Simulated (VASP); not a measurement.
# Sn: on-the-fly training of a machine-learned force field

Sn, Fd-3m (no. 227), 64 atoms in the cell. PBE, machine-learned force field (on-the-fly training); PAW potentials Sn (PBE set).

Atoms in the training cell: 64; Temperature the field is meant for (K): 300; Ensemble of the training: NpT, Langevin, temperature ramp.

## Input

INCAR:
```
PREC = Normal
ENCUT = 200
EDIFF = 1E-6
ISMEAR = 1
SIGMA = 0.25
ALGO = Normal
LREAL = Auto
LASPH = True
NELM = 80
NELMIN = 4
LWAVE = False
LCHARG = False
GGA = PE
KPAR = 4
NCORE = 2
IBRION = 0
NSW = 3000
POTIM = 3
TEBEG = 90
TEEND = 390
ISYM = 0
MDALGO = 3
LANGEVIN_GAMMA = 10
ISIF = 3
RANDOM_SEED = 699765 0 0
LANGEVIN_GAMMA_L = 5
PMASS = 100
ML_LMLFF = True
ML_MODE = train
NWRITE = 0
ML_MCONF = 600
ML_MB = 1200
```

KPOINTS:
```
k-points
0
Monkhorst-Pack
  2 2 2
```

POSCAR:
```
Sn
1.0
   12.933371200000      0.000000000000      0.000000000000
    0.000000000000     12.933371200000      0.000000000000
    0.000000000000      0.000000000000     12.933371200000
Sn
64
Direct
    0.871279710466      0.368856084503      0.373847810281
    0.126950513435      0.630270303535      0.375508945723
    0.122436179731      0.371359277052      0.628473552684
    0.382584022840      0.376265418451      0.369278388929
    0.620554452784      0.632422747237      0.375941204443
    0.866964346423      0.874611719830      0.369603606645
    0.122080630791      0.122736062087      0.371690823944
    0.627567212191      0.374707333977      0.622265533098
    0.876900376106      0.628849832936      0.617377748944
    0.123808987437      0.870450154453      0.624196704917
    0.869018177967      0.375095986083      0.874824241922
    0.123588127969      0.620138499519      0.873162009003
    0.119937148784      0.368712967523      0.126042817355
    0.369853546284      0.880429192821      0.378324365990
    0.615731805367      0.126262449822      0.369888958445
    0.375153357789      0.625202415868      0.615775352733
    0.623917115174      0.873813348689      0.629462875999
    0.869519077247      0.128423895687      0.619901687676
    0.373463087987      0.371100909088      0.881720898673
    0.627636032436      0.636281200231      0.877977953864
    0.878920057906      0.878900063780      0.872185831011
    0.124675126714      0.131264672282      0.873160336888
    0.625875871550      0.374901540936      0.127826253805
    0.873307129349      0.624293168565      0.126124446635
    0.125477940996      0.870987251586      0.129155682363
    0.368976135743      0.119427830779      0.619050313217
    0.379485940737      0.873327079475      0.870495205248
    0.619729813086      0.126953695433      0.870106423625
    0.369098623520      0.627848413084      0.119448279376
    0.623504157288      0.874968632121      0.122934017233
    0.874749049367      0.131210786708      0.122602044457
    0.369157870491      0.116479039718      0.124050056878
    0.748365822778      0.251229799576      0.247846294283
   -0.002220481214      0.496653699627      0.247588750384
    0.000743317595      0.248235482205      0.500465965994
    0.258819914795      0.252222706563      0.242688264393
    0.508042124016      0.501613548539      0.245632631561
    0.754207946762      0.750081907233      0.247145901760
   -0.002938950328     -0.004608690688      0.250223231746
    0.504958413443      0.248492030761      0.501952271153
    0.758701425289      0.494365317685      0.501194687696
   -0.001421610447      0.745085939698      0.495240928988
    0.749929089750      0.252012762509      0.747533868877
    0.000252326529      0.503350442711      0.751375795571
    0.004029901452      0.252140488822      0.002263937228
    0.258474050748      0.752890995073      0.250600637515
    0.503293544084     -0.004263963330      0.248433332900
    0.253679879787      0.502926321484      0.507183100215
    0.500048586074      0.743216024958      0.509033593334
    0.755070106442     -0.004911654126      0.506382668441
    0.250150321822      0.241584891169      0.748049910198
    0.497639112837      0.507380201816      0.746325465264
    0.748823428154      0.748716061872      0.748241884082
   -0.004240537352      0.001016379592      0.754995470847
    0.502894733205      0.245697181647     -0.005334181194
    0.750551937550      0.496722060385     -0.002923440327
   -0.007792374716      0.759048645891      0.004252344443
    0.245481886431      0.004213334263      0.506228014731
    0.238914475680      0.747453356389      0.748200129516
    0.503007357294     -0.000563497732      0.748930991778
    0.249729205689      0.508597877595      0.010020498614
    0.497565245307      0.745703004365      0.012491189369
    0.745454806246     -0.002660104666      0.000169707536
    0.252241857455      0.004773862283      0.001813806543
```

Commands:
```
cat potpaw_PBE.64/Sn/POTCAR > POTCAR
# POSCAR: the crystal's sites, moved at random by about 0.06 A along each axis
mpirun -np 8 vasp_std > vasp.out
cp ML_ABN ../ML_AB.train
cp ML_FFN ../ML_FF.train
```

## Result

- MD steps with a DFT calculation: 103
- MD steps: 3000
- Force error on the training data while learning (meV/Å): 23.6
- Energy error on the training data while learning (meV/atom): 0.363
- Last threshold of the force error (eV/Å): 0.0068

Errors on the training data as learning went on:

| MD step | Energy (meV/atom) | Forces (meV/Å) | Stress (kbar) |
|---|---|---|---|
| 1 | 0.029 | 19.9 | 33.83 |
| 3 | 0.000 | 24.7 | 0.08 |
| 5 | 0.016 | 20.2 | 0.09 |
| 7 | 0.026 | 18.7 | 0.10 |
| 9 | 0.039 | 18.6 | 0.14 |
| 11 | 0.063 | 17.8 | 0.16 |
| 22 | 0.236 | 16.6 | 0.19 |
| 34 | 0.136 | 17.0 | 0.23 |
| 274 | 0.330 | 18.0 | 0.46 |
| 723 | 0.282 | 19.0 | 0.43 |
| 910 | 0.317 | 19.4 | 0.39 |
| 1269 | 0.294 | 19.7 | 0.37 |
| 1664 | 0.304 | 20.5 | 0.39 |
| 2199 | 0.302 | 21.2 | 0.40 |
| 2643 | 0.380 | 22.0 | 0.41 |
| 2791 | 0.367 | 22.9 | 0.41 |
| 3000 | 0.363 | 23.6 | 0.42 |

DFT calculations in each fifth of the run: 26, 28, 15, 9, 25.

ML_LOGFILE:
```
ML_LOGFILE 0.2.5

* MEMORY INFORMATION ********************

Estimated memory consumption for ML force field generation (MB):

Persistent allocations for force field  :    205.2
|
|-- CMAT for basis  :      9.4
|-- SINV for basis  :      4.7
|-- FMAT for basis  :    183.4
|-- DESC for basis  :      0.5
|-- DESC product matrix  :      2.4

Persistent allocations for ab initio data     :      3.3
|
|-- Ab initio data  :      3.1
|-- Ab initio data (new)  :      0.1

Temporary allocations for sparsification  :    185.9
|
|-- SVD matrices  :    185.8

Other temporary allocations  :     15.7
|
|-- Descriptors  :      4.8
|-- Regression  :      5.5
|-- Prediction  :      5.4

Total memory consumption  :    412.3

********************

* MACHINE LEARNING SETTINGS ********************

General settings
------------------------------------------------------------
Machine learning operation mode in strings (supertag)  :         train (I) ML_MODE
Machine learning operation mode  :             0     ML_ISTART
Machine learning force field type  :        kernel     ML_TYPE
Controls the verbosity of the output at each MD step when machine learning is used  :             1     ML_OUTPUT_MODE
[... 435 lines left out ...]

Program part                                         system clock (sec)       cpu time (sec)
---------------------------------------------------|--------------------|-------------------
Setup (file I/O, parameters,...)                   |              0.351 |              0.342
Descriptor and design matrix                       |             13.931 |             13.049
Sparsification of configurations                   |              1.578 |              1.544
Regression                                         |              1.224 |              1.086
Prediction                                         |             36.839 |             35.143
---------------------------------------------------|--------------------|-------------------
TOTAL                                              |             53.923 |             51.164

********************
```

Limits: These errors are on the data that the field was fitted to, not on fresh structures.

VASP 6.6.1 took 7041 s on 8 cores (AMD EPYC 7R13 (Zen 3)), a shared host.
